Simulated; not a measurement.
The calculation used DFT PBE, scalar-relativistic, plane waves, PAW. Settings: cutoff 420 eV, Γ-centred meshes spaced at most about 0.3 Å⁻¹, and about 0.25 Å⁻¹ or finer for metals (2π included), Gaussian smearing. Spin is collinear in cells that carry moments; the others ran without spin or lost their moments.

Formation energies are uncorrected and refer to the elements' standard structures at the same level (F₂ as a molecule).

Temperature and zero-point effects are left out. Larger cells and other orderings weren't all tried, so the list isn't exhaustive. No dispersion correction is applied, so the spacing and binding between layers, chains or molecules are poorly described. An odd number of electrons in the primitive cell allows no gap without spin; a larger cell or a magnetic state could open one. The cell is a metal run without spin; a magnetic state may lie lower.

A search for Si₂F₃ gave 7 distinct relaxed structures. Coordination counts F atoms around Si (those within 1.25 times the shortest such distance or 1.15 times the sum of covalent radii, 1.27 where that leaves under three; the shortest distance is added where it exceeds 1.18 times the sum of covalent radii; a slash parts the counts of unlike sites). Cells relaxed within their symmetry can be saddle points.

**Question.** Which structure of Si₂F₃ came out lowest?

**Answer.** The one with space group R-3m (No. 166), reached from: corundum type (R-3c), changed on relaxing. It has a = 4.855 Å, c = 10.971 Å, 14.9 Å³/atom, no gap on the mesh. Around Si lie 3 F at 1.87 Å; around F lie 2 Si at 1.87 Å and 4 F at 2.43 Å. Its energy over the elements is −1.53 eV/atom. Whether it is stable depends on the other phases of the system, which aren't compared here. An observed structure of this formula, if there is one, may be missing.

```cif
data_structure
_symmetry_space_group_name_H-M 'P 1'
_symmetry_Int_Tables_number 1
_cell_length_a 4.6077
_cell_length_b 4.6077
_cell_length_c 4.6077
_cell_angle_alpha 63.583
_cell_angle_beta 63.583
_cell_angle_gamma 63.583
_cell_volume 74.65
loop_
_atom_site_label
_atom_site_type_symbol
_atom_site_fract_x
_atom_site_fract_y
_atom_site_fract_z
_atom_site_occupancy
Si1 Si 0.72086 0.72086 0.72086 1
Si2 Si 0.27914 0.27914 0.27914 1
F1 F 0.50000 0.00000 0.00000 1
F2 F 0.00000 0.50000 0.00000 1
F3 F 0.00000 0.00000 0.50000 1
```

**Question.** How much higher is the Pm-3m structure with 15.3 Å³/atom and coordination Si 6 from 2.1 Å/12 from 3.0 Å (reached from: random cell)?

**Answer.** 0.64 eV/atom. It has no gap on its mesh. It has parallel moments up to 0.6 μB.

**Question.** How much higher is the P6/mmm structure with 12.3 Å³/atom and coordination Si 2 (reached from: random cell)?

**Answer.** 247 meV/atom. It has no gap on its mesh.

Some candidate types were left out of the draw beforehand, so a known form may be missing.
